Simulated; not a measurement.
# Relaxation of CuH2O2

The start is CuH2O2, a thin slab cut from a crystal. Where does it settle when we relax the atoms in a fixed cell, and what is it like there?

All numbers below are computed with an electronic-structure code (DFT, r2SCAN, dipole correction along c, collinear spin, plane waves, PAW).

### Step 1. The cell

Cell: a = 5.536 Å, b = 2.949 Å, c = 20.822 Å, α = 90.00°, β = 90.00°, γ = 74.64°. First neighbours, in Å of the first eight atoms: Cu1: 4 O at 1.94 to 2.02; Cu2: 4 O at 1.92 to 2.00; O3: 1 H at 1.08; O4: 1 H at 1.04; O5: 1 H at 1.13; O6: 1 H at 1.07; H7: 1 O at 1.08; H8: 1 O at 1.04.

Coordinates:

```xyz
10
Lattice="5.5365 0.0000 0.0000 0.7809 -2.8438 0.0000 0.0000 0.0000 20.8219" Properties=species:S:1:pos:R:3 pbc="T T T"
Cu    3.6425   -0.4816   12.0428
Cu    2.6499   -2.3105    9.3359
O     5.2994   -1.5102   12.0135
O     1.0069   -1.2658    9.3753
O     2.8138   -2.2166   12.2683
O     3.4320   -0.5476    9.6196
H     5.8365   -1.3761   11.0877
H     0.4647   -1.3911    8.5000
H     1.7205   -2.4952   12.3219
H     4.4642   -0.2579    9.6621
```

The first density is read from a saved solution for the starting cell.

### Step 2. The walk to rest

Input file input.yaml:

```yaml
crystal:
  lattice:
    - [5.536498, 0.0, 0.0]
    - [0.780925, -2.843802, 0.0]
    - [0.0, 0.0, 20.82185534]
  atoms:
    - { symbol: Cu, position: [0.634018, 0.16936, 0.57837123], spin: 1.0 }
    - { symbol: Cu, position: [0.364016, 0.812476, 0.44837062], spin: 1.0 }
    - { symbol: O, position: [0.882268, 0.531057, 0.57696601], spin: 0.0 }
    - { symbol: O, position: [0.119078, 0.445108, 0.45026301], spin: 0.0 }
    - { symbol: O, position: [0.398288, 0.779455, 0.58920342], spin: 0.0 }
    - { symbol: O, position: [0.592729, 0.192566, 0.4619961], spin: 0.0 }
    - { symbol: H, position: [0.985936, 0.483911, 0.53250513], spin: 0.0 }
    - { symbol: H, position: [0.014943, 0.489173, 0.40822491], spin: 0.0 }
    - { symbol: H, position: [0.187, 0.877411, 0.59177509], spin: 0.0 }
    - { symbol: H, position: [0.793536, 0.09069, 0.4640367], spin: 0.0 }
kpoints:
  mp_grid: { grid: [4, 6, 1], shift: [0.0, 0.5, 0.0] }
magnetization:
  spin_polarized: true
scf:
  occupations: { method: fermi_dirac, width: 0.0374 }
  lower_state_search: "off"
hamiltonian:
  pseudopotentials: { kind: paw }
  xc: r2scan
efield:
  axis: 3
  dipole_correction: true
basis:
  ecutwfc: 500
  fft_grid_basis: typed
relax:
  max_steps: 60
  f_tol: 0.03
output:
  forces: true
  stress: true
  eigenvalues: true
  bader: false
  populations: true
  elf: true
  write_potential: true
  volumetric_format: npy
  dos:
    e_range: [-12, 8]
    de: 0.05
    projected: { site_lists: { Cu: [Cu], H: [H], O: [O] } }
    method: { smearing: { sigma: 0.1, scheme: gaussian } }
  write_potential_components: true
  write_density: true
checkpoint:
  read: saved_state
```

On the command line:

```sh
$ dft run input.yaml --threads 2 --pin off --max-ram 4096MiB --backend cpu --events-out ev --progress --plain --runs-dir out
```

The log of the run (excerpt; [...] marks lines left out):

```text
Warning: output.stress: scf.convergence.dr2_threshold = 1e-7 eV (the SCF's general default) is looser than the 1e-9 eV advised for a printed stress (1e-10 eV for each atom of the cell: 10). What an SCF threshold leaves in a stress goes as its square root, and in the free energy as the [...]
Warning: RAYON_NUM_THREADS=2 ignored (pool sized by the plan → 2); use --threads N
[...]
Pseudopotentials: kind: paw
Pseudopotential: Cu, paw, valence charge 19, recommended cutoff 500 eV (meta_gga), Cu.paw
Pseudopotential: O, paw, valence charge 6, recommended cutoff 500 eV (meta_gga), O.paw
Pseudopotential: H, paw, valence charge 1, recommended cutoff 500 eV (meta_gga), H.paw
Functional definition: r2SCAN
[...]
Crystal: 10 atoms, lattice volume = 327.834 Å³
Basis set: ecut = 500 eV, 8373 PW (Γ), exchange–correlation on 180×96×640 points (64 copies of the dense FFT grid, shifted against one another)
Bands: 44, of which v1, the nominal top of the filled ones, is band 33 counted from 1 (32 counted from 0)
Symmetry: 1 space group operations
k-points: 12 of 24 (time reversal used)
[...]
Starting moments: Σ|m| = 2 μB on 2 of 10 sites; this step starts from the density that it was given
[...]
spin=Collinear: LDOS preconditioning applied to the charge; magnetization (m = ρ↑ − ρ↓) channel mixes plain (no charge-response kernel on spin).
[...]
spin-set hold released at iteration 17 (site moments' squared step at or under half its running peak, from the soft ceiling on): the magnetisation degrees of freedom join the quasi-Newton model from the next iteration; the mixer history was flushed
[...]
```

### Step 3. The log goes on

Output, continued (excerpt; [...] marks lines left out):

```text
[...]
relax step   1: F+E_penalty+E_count = -15597.10741307 eV  Δ(F+E_penalty+E_count) = +0.000e0 eV  max|allowed force component| = 4.444e0 eV/Å  Δτ_max = 0.0000 Å  (33 SCF iters, accepted)
[...]
relax step   3: F+E_penalty+E_count = -15598.26720408 eV  Δ(F+E_penalty+E_count) = -1.735e-1 eV  max|allowed force component| = 2.280e0 eV/Å  Δτ_max = 0.1940 Å  (10 SCF iters, dr2 threshold 1.00e-4 eV, accepted)
[...]
relax step   4: F+E_penalty+E_count = -15598.50360628 eV  Δ(F+E_penalty+E_count) = -2.364e-1 eV  max|allowed force component| = 8.684e-1 eV/Å  Δτ_max = 0.2000 Å  (8 SCF iters, dr2 threshold 1.00e-4 eV, accepted)
[...]
[...]
```

### Step 4. The output, continued

The log, continued:

```text
relax step   5: F+E_penalty+E_count = -15598.54906081 eV  Δ(F+E_penalty+E_count) = -4.545e-2 eV  max|allowed force component| = 3.694e-1 eV/Å  Δτ_max = 0.0741 Å  (7 SCF iters, dr2 threshold 1.00e-4 eV, accepted)
[... 1 line left out ...]
relax step   6: F+E_penalty+E_count = -15598.56834279 eV  Δ(F+E_penalty+E_count) = -1.928e-2 eV  max|allowed force component| = 2.492e-1 eV/Å  Δτ_max = 0.1351 Å  (8 SCF iters, dr2 threshold 1.98e-5 eV, accepted)
[... 1 line left out ...]
relax step   7: F+E_penalty+E_count = -15598.57768401 eV  Δ(F+E_penalty+E_count) = -9.341e-3 eV  max|allowed force component| = 2.621e-1 eV/Å  Δτ_max = 0.1068 Å  (7 SCF iters, dr2 threshold 1.12e-5 eV, accepted)
[... 1 line left out ...]
relax step   8: F+E_penalty+E_count = -15598.58162044 eV  Δ(F+E_penalty+E_count) = -3.936e-3 eV  max|allowed force component| = 1.637e-1 eV/Å  Δτ_max = 0.0632 Å  (7 SCF iters, dr2 threshold 3.13e-5 eV, accepted)
[... 1 line left out ...]
relax step   9: F+E_penalty+E_count = -15598.58315447 eV  Δ(F+E_penalty+E_count) = -1.534e-3 eV  max|allowed force component| = 5.747e-2 eV/Å  Δτ_max = 0.0294 Å  (6 SCF iters, dr2 threshold 1.04e-5 eV, accepted)
[... 12 lines left out ...]
relax step  10: F+E_penalty+E_count = -15598.58327152 eV  Δ(F+E_penalty+E_count) = -1.171e-4 eV  max|allowed force component| = 1.729e-2 eV/Å  Δτ_max = 0.0168 Å  (8 SCF iters, accepted)
iter 1 solved again at ethr=9.18e-11 eV; its pass at ethr=3.10e-3 eV (dr2=6.06e-8 eV) is discarded
SCF iter   1: F=-15598.583272 eV  HF=-15598.583271 eV  |F-HF|=5.75e-8  |Δ(HF+E_count)|=         —  Δρ=3.06e-6 (↑2.67e-6 ↓3.06e-6)  dr2=6.06e-8  dr2_τ=7.36e-10  dr2_m=5.31e-10  M=2.000 μB ∫|m|=2.250 μB  β_m=1.20  ethr=9.18e-11  p=-0.016 e·Å  D=-8.79e-3 V/Å  ΔV_dip=0.18 eV  dr2_dipole=2.92e-9  V_vac-E_F(+/−)=4.67/4.48 eV  ⟨swp⟩=1.0  Hψ=3630  notcnv=0
efield: sawtooth ramp at fractional position 0.9500 (kept from the solve that this one continues, or follows in the run), width 0.1000; the density the first Hamiltonian is built on has a dipole p = -0.016 e·Å; the dipole correction subtracts the counter field D = -8.79e-3 V/Å, which shifts the + side's vacuum level by +0.18 eV against the − side's; the planar-averaged density in the ramp window peaks in size at 3.5e-6 e/Å³
preconditioner: auto → Resta (q_TF=auto, 2.089 Å⁻¹)  ε∞=2.2  [insulator: Δε(μ)=1.150 eV  Ē_g=13.142 eV  σ=0.037 eV  W_gap=1.00  n_scr=34 (ndim 8)  ℏωp=14.5 eV  f_vac=0.717  D(μ)=0.00/eV (n_scr^D=0)  ε∞_Penn≈2.2  vacuum switching on, ρ_ref=1.3e-2 e/Å³]
spin=Collinear: Resta preconditioning applied to the charge; magnetization (m = ρ↑ − ρ↓) channel mixes plain (no charge-response kernel on spin).
SCF iter   2: F=-15598.583272 eV  HF=-15598.583271 eV  |F-HF|=4.09e-8  |Δ(HF+E_count)|=   2.66e-8  Δρ=2.06e-6 (↑2.06e-6 ↓2.06e-6)  dr2=3.13e-8  dr2_τ=3.84e-10  dr2_m=5.58e-11  M=2.000 μB ∫|m|=2.250 μB  ethr=9.18e-11  p=-0.016 e·Å  D=-8.78e-3 V/Å  ΔV_dip=0.18 eV  dr2_dipole=1.21e-9  V_vac-E_F(+/−)=4.67/4.48 eV  ⟨swp⟩=9.4  Hψ=6636  notcnv=0
SCF 11 converged in 2 iterations: F = -15598.583272 eV  dr2 = 3.13e-8
WARN: The output density's exchange-correlation potential varies sharply where the density is thin. Do not read a vacuum level from v_tot or v_xc, or from such a field of the output density. On a cell that repeats whose density bears no net charge and no dipole along the vacuum's axis use v_es (v_loc + v_h of the components); under efield.dipole_correction with no amplitude use v_es + v_field, which holds any external_charges[].barrier, or the levels of the report's work_function block, which leave it out; under a non-zero efield.amplitude the vacuum is tilted and has no level; on a cell that repeats and bears such a dipole with no correction it is tilted too, and efield.dipole_correction with no amplitude gives each side of its ramp a level where efield: is served; in a cell that repeats whose density bears a net charge (total_charge, or a fill off its count) it is curved and has none; of a slab under crystal.periodic whose density bears no net charge use v_es, which has a level on each side, short of where the two are joined; of another it falls or rises all the way out and has none; of a slab beside external_charges read slab_vacuum_level instead, which it has where they leave it neutral. The grid or the basis barely resolves most such structure, and the values can differ between equally converged runs; as a rule a tighter scf.convergence.dr2_threshold does not remove it. Where the density itself ripples (under the LDA too) a higher basis.ecutwfc lessens it. The files hold the spikes' plane waves up to the density's cutoff. Files: v_tot_of_output_density and the like, and their columns of v_z.tsv (output.write_potential); v_xc_of_output_density and the like, and their columns of v_comp_z.tsv (output.write_potential_components). Measured: with its Gaussian average of σ = 0.25 Å subtracted twice, the exchange-correlation potential is over 0.1 eV at 5249 of the grid points where the equally averaged density (valence and model cores) is under 1e-3 e/Å³, and 0.282 eV at the most among them, at an averaged density of 2.6e-8 e/Å³. The input density's (outcome.potential() and, of a run that writes arrays, v_tot and v_xc) is over 0.1 eV, so measured, at 42 points of its own thin density, 0.166 eV at the most. See output.write_potential in the manual, Limitations
SCF converged after 2 iterations
Stability not checked: this state was not tested for a lower state beside it, because the mixer in use, unlike msr1, does not test its closes by its own steps (another_mixer; see scf.mixing.algorithm and scf.lower_state_search)
Magnetization: 2.0000 μB (34.0000 up, 32.0000 down)
Absolute magnetization: 2.2223 μB (∫|ρ↑−ρ↓|, with the PAW one-centre terms)
Spin contamination: 0.0058 ħ² per cell (⟨S²⟩ above its minimum at these occupations)
Per-site moments (μB) at R_I (Å): [(0.6834307762700609, 0.7990269041929292), (0.7019701002422721, 0.8002268806482499), (0.07868113512852298, 0.40301028738025957), (0.06203001332809708, 0.3979655088004896), (0.06471695168234914, 0.398755897266915), (0.07005951662780578, 0.397911603953254), (-0.0005116441826996704, 0.40301028738025957), (0.00020738241940416316, 0.3979655088004896), (0.0012434048130213488, 0.398755897266915), (0.00029342040752847903, 0.397911603953254)]
Free energy (F): -15598.583272 eV
Harris-Foulkes:  -15598.583271 eV  (|F-HF|=4.09e-8)
Internal energy: -15598.583271 eV  (E = F + TS)
E sigma→0 (E₀):  -15598.583272 eV
Entropy (-TS):   -0.000000 eV (-0.000 meV/atom)
Fermi energy:    -1.780728 eV
Dipole field:    D = -0.008747 V/Å  (p = -0.015847 e·Å, saw-weighted, corrected)
Work function:   Φ+ = 4.6650 eV   Φ− = 4.4828 eV
Levels:          The Fermi level and band energies are counted from a zero that moves with the ramp; work functions are not
--- Per-component energies (eV) ---
  E_band       = -1802.387967
  E_kinetic    = 1349.772309
  E_local      = -65240.191016  (includes V_loc(G=0)·N_el)
  E_nonlocal   = 983.912319
  E_hartree    = 31444.044656
  E_xc         = -491.718106
  E_vxc        = -716.282487  (∫ρ·V_xc dr)
  E_paw        = -3991.281818  (= ΣΔE_a)
  E_vpaw       = -1116.376329  (= ΣTr[D̂ρ^β])
  E_aug_tail   = 0.002816  (compensation charges beyond the density's cutoff)
  E_vtau       = 48.517384  (kinetic-family band-sum trace: ∫τ·v_τ [+ j·A + Jᵃ·Aᵃ] dr)
  E_efield     = 0.000069  (sawtooth field / dipole correction)
  E_vefield    = 0.174665  (∫n·V_field dr)
  E_ewald      = 20347.605480
  E_core_change = -0.729980  (= ΣΔE_core)
  E_smearing   = -0.000000  (= −TS)
  E_closure    = -0.000000  (closes the sum)
  Σ components = -15598.583272   (vs F -15598.583272, Δ=0.00e0)
--- Forces (eV/Å), atoms counted from 1 ---
  atom   1  Cu     0.00210272     0.00115646     0.00002577
  atom   2  Cu    -0.00012716    -0.00014066    -0.00137990
  atom   3  O     -0.01731216    -0.00506426     0.01425061
  atom   4  O      0.00239227     0.00064134     0.00310915
  atom   5  O      0.01339278     0.00358948     0.00450922
  atom   6  O     -0.00880755    -0.00240137     0.00705510
  atom   7  H      0.00419296     0.00125147    -0.01141158
  atom   8  H     -0.00510156    -0.00126960    -0.00439499
  atom   9  H     -0.00435910    -0.00113168    -0.00823657
  atom  10  H      0.01366934     0.00339683    -0.00339709
  max |Σ_I F_I| component: 1.30e-4 eV/Å
--- Stress (GPa, compression-positive) ---
       -0.482362       0.090832      -0.001537
        0.090826      -0.801976      -0.000097
       -0.001468      -0.000079       0.002661
  P = ⅓ Tr σ = -0.4272 GPa (-4.272 kbar)
--- Band table (eV; the first three rows and the last of 24) ---
  k-point 0 ↑: bands = ["-119.2704", "-119.2626", "-75.5032", "-75.4850", "-75.4646", "-75.4328", "-74.2927", "-74.1784", "-23.5721", "-23.1540", "-22.7392", "-22.4212", "-10.9702", "-10.7708", "-9.4627", "-8.5243", "-8.0718", "-7.9589", "-6.8550", "-6.5767", "-5.7050", "-5.6219", "-5.4115", "-5.1864", "-4.9736", "-4.9095", "-4.7508", "-4.6463", "-4.5910", "-4.2766", "-3.9040", "-3.6317", "-2.6878", "-2.3986", "0.9487", "1.9791", "2.9198", "3.4986", "3.6512", "4.6040", "5.0160", "5.2505", "5.6887", "6.1660"]
[... 3 lines left out ...]
--- Relaxed structure (10 steps of the walk, 10 accepted, 0 SCFs on fresh bases) ---
  F+E_penalty+E_count = -15598.58327152 eV   max|allowed force component| = 1.729e-2 eV/Å
  atoms:
    - { symbol: Cu, position: [0.639717716850654, 0.16627581213046308, 0.5794201300766998] }
    - { symbol: Cu, position: [0.3631346678897055, 0.8038691704373477, 0.45446440201534943] }
    - { symbol: O, position: [0.8780623190370591, 0.5477709263694367, 0.5796370496819208] }
    - { symbol: O, position: [0.11790250139126981, 0.42587644103769784, 0.45706883585806557] }
    - { symbol: O, position: [0.405931787502381, 0.7824807315223421, 0.5726084374319379] }
    - { symbol: O, position: [0.5924839341752324, 0.18976261406455128, 0.4400095280445354] }
    - { symbol: H, position: [0.9738052635782762, 0.49969974994030397, 0.5396498947987333] }
    - { symbol: H, position: [0.004661283961072779, 0.4824772215324412, 0.4209608949580605] }
    - { symbol: H, position: [0.24693092290020519, 0.8612463242108762, 0.5948187308247288] }
    - { symbol: H, position: [0.7491816027141446, 0.11174800875454029, 0.46307431630996865] }
--- Löwdin populations: 10 sites ---
  site symbol       q [e]    m [muB]
     0     Cu     17.8062     0.5962
     1     Cu     17.7781     0.6233
     2      O      6.8717     0.2192
     3      O      6.8601     0.1742
     4      O      6.8993     0.1816
     5      O      6.8736     0.2017
     6      H      0.6293    -0.0042
     7      H      0.6054    -0.0016
     8      H      0.5937    -0.0003
     9      H      0.6325    -0.0021
  spilling = 0.006822 (of n_electrons = 66.000000)
```

Run time: 26 min. Hardware: 2 threads of Arm Neoverse N1, shared host; peak memory 1.5 GiB.

The steps of the relaxation:

| step | energy from step 1 (eV/cell) | largest force component (eV/Å) |
| --- | --- | --- |
| 1 | 0.0000 | 4.4438 |
| 2 | -0.9863 | 2.7516 |
| 3 | -1.1598 | 2.2804 |
| 4 | -1.3962 | 0.8684 |
| 5 | -1.4416 | 0.3694 |
| 6 | -1.4609 | 0.2492 |
| 7 | -1.4703 | 0.2621 |
| 8 | -1.4742 | 0.1637 |
| 9 | -1.4757 | 0.0575 |
| 10 | -1.4759 | 0.0173 |

Step 1 is the start.

The atom that moved most is O6, by 0.46 Å.

### Step 5. States by energy

States per cell by energy window, from dos.tsv and pdos.tsv (Gaussian smearing of 0.1 eV; eV from the Fermi level):

| from | to | total | up | down | Cu d | O p |
| --- | --- | --- | --- | --- | --- | --- |
| -9.0 | -8.0 | 3.38 | 1.92 | 1.46 | 0.27 | 2.36 |
| -8.0 | -7.0 | 3.43 | 1.72 | 1.71 | 0.39 | 2.31 |
| -7.0 | -6.0 | 2.57 | 1.62 | 0.96 | 0.65 | 1.60 |
| -6.0 | -5.0 | 3.04 | 2.21 | 0.83 | 0.82 | 2.01 |
| -5.0 | -4.0 | 6.50 | 2.35 | 4.15 | 1.95 | 4.32 |
| -4.0 | -3.0 | 6.71 | 3.93 | 2.79 | 3.09 | 3.42 |
| -3.0 | -2.0 | 10.40 | 5.52 | 4.89 | 8.05 | 1.99 |
| -2.0 | -1.0 | 5.09 | 1.89 | 3.19 | 2.99 | 1.87 |
| -1.0 | 0.0 | 0.68 | 0.68 | 0.00 | 0.23 | 0.43 |
| 0.0 | 1.0 | 1.08 | 0.00 | 1.08 | 0.72 | 0.28 |
| 1.0 | 2.0 | 0.92 | 0.00 | 0.92 | 0.53 | 0.35 |
| 2.0 | 3.0 | 0.17 | 0.09 | 0.08 | 0.00 | 0.01 |
| 3.0 | 4.0 | 0.57 | 0.29 | 0.28 | 0.01 | 0.04 |

On the mesh the valence top lies at -0.57 eV and the conduction bottom at 0.58 eV on this scale.

### Step 6. Populations, charges, moments

By element, from the tables in the log (a charge is positive for electrons lost): Löwdin charges also hold the electrons that the projection spills.

| element | atoms | Löwdin charge (e) | sphere moment, size (μB) |
| --- | --- | --- | --- |
| Cu | 2 | +1.19 to +1.22 | 0.68 to 0.70 |
| O | 4 | -0.90 to -0.86 | 0.06 to 0.08 |
| H | 4 | +0.37 to +0.41 | 0.00 |

Löwdin charges rest on a small set of atomic orbitals that misses 0.7 % of the electrons, so they need not add up to the cell's charge and can differ from Bader's even in sign.

The main site moments: Cu1 up, Cu2 up.

### Step 7. Maps of the fields

Maps in the plane spanned by a and c at height 0.482 along b (axes of the input's cell), one cell: a runs left to right (17 points from zero), c bottom to top (26 points), 90° apart. Inside the augmentation spheres the fields are the smooth ones.

Valence density. Ten steps from '0' (0.00 e/Å³) to '9' (7.11 e/Å³), finer at the low end (step k begins (100^(k/10) - 1)/99 of the way up):
```
00000000000000000
00000000000000000
00000000000000000
00000000000000000
00000000000000000
00000000000000000
00000000000000000
00000000000000000
00000000000000000
31000012222223454
63101234544446999
63100122322223456
34432111111100012
69986434444311013
77653223444310024
11100000011000000
00000000000000000
00000000000000000
00000000000000000
00000000000000000
00000000000000000
00000000000000000
00000000000000000
00000000000000000
00000000000000000
00000000000000000
```

ELF. Ten even steps from '0' (0.00) to '9' (0.98):
```
00000000000000000
00000000000000000
00000000000000000
00000000000000000
00000000000000000
00000000000000000
00000000000000000
00000000000000000
21000000000000012
86100012210014788
86100146521128736
97100023310013579
26752000000000000
86478101145310016
99775100266520049
75210000012100005
00000000000000000
00000000000000000
00000000000000000
00000000000000000
00000000000000000
00000000000000000
00000000000000000
00000000000000000
00000000000000000
00000000000000000
```

Atoms within 0.2 Å of the plane, in fractions of a and c: O at (0.88, 0.58), O at (0.12, 0.46), H at (0.97, 0.54), H at (0.00, 0.42).

At the density minimum on some short contacts:

| contact | length (Å) | minimum at (fraction) | density (e/Å³) | ELF |
| --- | --- | --- | --- | --- |
| O6–H10 | 0.965 | none clear | – | – |
| Cu1–O5 | 1.937 | deep in a PAW sphere | – | – |

Plane means along the normal (potential in eV from the valence-band top on the mesh):

```
height (Å)  potential (eV)  density (e/Å³)
       0.0            5.15           0.000
       0.8            5.08           0.000
       1.6            5.06           0.000
       2.4            5.06           0.000
       3.2            5.06           0.000
       4.0            5.06           0.000
       4.8            5.06           0.000
       5.6            5.06           0.000
       6.4            5.05           0.000
       7.2            5.02           0.002
       8.0            4.55           0.033
       8.8           -3.30           0.564
       9.6          -10.64           2.080
      10.4            3.13           0.111
      11.2            1.04           0.243
      12.0          -11.45           2.490
      12.8            1.91           0.221
      13.6            5.03           0.012
      14.4            5.22           0.001
      15.2            5.24           0.000
      16.0            5.24           0.000
      16.8            5.24           0.000
      17.6            5.24           0.000
      18.4            5.24           0.000
      19.2            5.24           0.000
      20.0            5.22           0.000
```

### Step 8. Results

```
                                         quantity                       value
                                            moves                           9
                                    energy gained              147.6 meV/atom
                                     largest move                 0.46 Å (O6)
             space group (0.01 Å), before / after                     P1 / P1
                                       gap (mesh)  1.15 eV, between the spins
                                 least direct gap                     1.91 eV
                  gap on the mesh, spin up / down              3.30 / 1.85 eV
                                       net moment            2.00 μB per cell
                                   largest moment      0.70 μB on Cu (sphere)
vacuum level less valence top, upper / lower face              5.24 / 5.06 eV
```

In words: In the fixed cell the largest move of an atom is 0.46 Å; the energy fell by 147.6 meV per atom. There is a gap of 1.15 eV, with the least direct gap at 1.91 eV; within 0.7 eV of the edges the states project mainly on O p (56 %) and Cu d (41 %) below and Cu d (65 %) and O p (28 %) above. The vacuum level less valence top is 5.24 eV on the upper face and 5.06 eV on the lower; the step of 0.18 eV comes from the slab's dipole of 0.02 e·Å. The moments, up to 0.70 μB on Cu, are parallel: the net moment is 2.00 μB per cell against 2.22 μB of absolute spin density.

Caveats: the exchange-correlation potential is rough where the density is thin; one start, so the state may not be the lowest; the SCF threshold is loose for a stress; stress is the mean over slab and vacuum.
